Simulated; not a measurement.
# Stability checks on a candidate for Sn₂GeO₃

The structure comes from a generated guess, relaxed at this level; another structure or a mixture of phases may lie lower.

These are results of DFT PBE, scalar-relativistic, plane waves, PAW, not measurements. Cutoff 420 eV, Γ-centred 8×8×2 mesh (12-atom cell), Gaussian smearing of 0.02 eV, no spin polarisation.

```cif
data_structure
_symmetry_space_group_name_H-M 'P 1'
_symmetry_Int_Tables_number 1
_cell_length_a 4.1504
_cell_length_b 3.5158
_cell_length_c 14.9098
_cell_angle_alpha 90.000
_cell_angle_beta 91.211
_cell_angle_gamma 90.000
_cell_volume 217.51
loop_
_atom_site_label
_atom_site_type_symbol
_atom_site_fract_x
_atom_site_fract_y
_atom_site_fract_z
_atom_site_occupancy
Sn1 Sn 0.99947 0.00000 0.07716 1
Sn2 Sn 0.98935 0.00000 0.40317 1
Sn3 Sn 0.01328 0.00000 0.74962 1
Sn4 Sn 0.50088 0.50000 0.59321 1
Ge1 Ge 0.43904 0.50000 0.25789 1
Ge2 Ge 0.44888 0.50000 0.93180 1
O1 O 0.51815 0.00000 0.00519 1
O2 O 0.50864 0.00000 0.33125 1
O3 O 0.50733 0.00000 0.68147 1
O4 O 0.03924 0.50000 0.99135 1
O5 O 0.02987 0.50000 0.31750 1
O6 O 0.00587 0.50000 0.66038 1
```

Formation energies are uncorrected and refer to the elements' standard structures at the same level (O₂ as a molecule). The references include grey tin.

Problem. These tests were run: energy against the elements; random kick, then relaxation without symmetry; phonons on a 2×2×1 q mesh. What do they show?

Solution.

| test | result |
| --- | --- |
| energy against the elements | −1.181 eV/atom |
| random kick, then relaxation without symmetry | returns |
| phonons on a 2×2×1 q mesh | imaginary modes down to 50i cm⁻¹ |

It fails one test: phonons on a 2×2×1 q mesh. So it isn't even a local minimum.

Weakly bound directions are ill-defined at this level, which has no dispersion term. The kick test ran on a coarse mesh. The run for the phonons used an 8×8×2 k mesh.

Wall-clock times, where recorded: PBE single point (12 atoms), 4.3 s; PBE cell relaxation (12 atoms), 21 s; PBE phonon run, 38 min. They ran on 4 threads of Intel Xeon 6975P-C (Granite Rapids). Launch command: `dft run input.yaml --threads 4 --pin off --max-ram 8192MiB --backend cpu --events-out ev --progress --plain --runs-dir out`. The times give a sense of scale, and aren't a controlled comparison. The hosts were shared, and the program was a development build.
